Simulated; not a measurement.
Level of theory: DFT PBE, scalar-relativistic, plane waves, PAW. All cells share a 420 eV cutoff and Γ-centred k meshes spaced about 0.3 Å⁻¹ or finer (0.25 for metals, 2π included). No spin polarisation in the final relaxations.

Temperature and zero-point effects are left out. All come from trial cells, and lower structures may exist.

Question: Order these relaxed structures of CaSn2O5 by energy, lowest first, with the energy over the lowest of them.
A.

```cif
data_structure
_symmetry_space_group_name_H-M 'Pmmn:1'
_symmetry_Int_Tables_number 59
_cell_length_a 3.7100
_cell_length_b 11.9944
_cell_length_c 5.2570
_cell_angle_alpha 90.000
_cell_angle_beta 90.000
_cell_angle_gamma 90.000
_cell_volume 233.93
loop_
_atom_site_label
_atom_site_type_symbol
_atom_site_symmetry_multiplicity
_atom_site_Wyckoff_symbol
_atom_site_fract_x
_atom_site_fract_y
_atom_site_fract_z
_atom_site_occupancy
Ca1 Ca 2 b 0.00000 0.50000 0.83126 1
Sn1 Sn 4 e 0.50000 0.65422 0.34940 1
O1 O 4 e 0.50000 0.62191 0.99136 1
O2 O 2 a 0.50000 0.50000 0.51735 1
O3 O 4 e 0.00000 0.67522 0.52501 1
```

B.

```cif
data_structure
_symmetry_space_group_name_H-M 'P-62m'
_symmetry_Int_Tables_number 189
_cell_length_a 5.7602
_cell_length_b 5.7602
_cell_length_c 3.9539
_cell_angle_alpha 90.000
_cell_angle_beta 90.000
_cell_angle_gamma 120.000
_cell_volume 113.61
loop_
_atom_site_label
_atom_site_type_symbol
_atom_site_symmetry_multiplicity
_atom_site_Wyckoff_symbol
_atom_site_fract_x
_atom_site_fract_y
_atom_site_fract_z
_atom_site_occupancy
Ca1 Ca 1 a 0.00000 0.00000 0.00000 1
Sn1 Sn 2 d 0.33333 0.66667 0.50000 1
O1 O 3 g 0.71308 0.00000 0.50000 1
O2 O 2 c 0.33333 0.66667 0.00000 1
```

C.

```cif
data_structure
_symmetry_space_group_name_H-M 'Cmcm'
_symmetry_Int_Tables_number 63
_cell_length_a 4.0001
_cell_length_b 10.9017
_cell_length_c 10.8529
_cell_angle_alpha 90.000
_cell_angle_beta 90.000
_cell_angle_gamma 90.000
_cell_volume 473.27
loop_
_atom_site_label
_atom_site_type_symbol
_atom_site_symmetry_multiplicity
_atom_site_Wyckoff_symbol
_atom_site_fract_x
_atom_site_fract_y
_atom_site_fract_z
_atom_site_occupancy
Ca1 Ca 4 c 0.00000 0.19278 0.25000 1
Sn1 Sn 8 f 0.50000 0.36823 0.43717 1
O1 O 8 f 0.00000 0.04750 0.39080 1
O2 O 4 c 0.50000 0.30122 0.25000 1
O3 O 8 f 0.50000 0.19420 0.55326 1
```

Answer: C (0 meV/atom), A (117 meV/atom), B (190 meV/atom). Forms: C Cmcm; A Pmmn; B P-62m. Counting O atoms around Ca and Sn (those within 1.25 times the shortest such distance or 1.15 times the sum of covalent radii): C has Ca 6, Sn 6; A has Ca 8, Sn 5; B has Ca 6, Sn 5.

With atoms moved at random, Cmcm came back. Without a clear test, and held by symmetry: Pmmn and P-62m. Some structure types and database cells were kept out of the candidates from the start, so a known form may be missing.

Time and hardware: 6 of the runs behind this (PBE cell relaxation; inputs of 8 to 16 atoms) took 44 s to 8 min of wall time each (median 99 s), on one thread of Intel Xeon at 2.7 GHz. Launch command: `dft run input.yaml --threads 1 --pin off --max-ram 2560MiB --backend cpu --events-out ev --progress --plain --runs-dir out`. The hosts were shared, so the times are rough. The program was a development build.
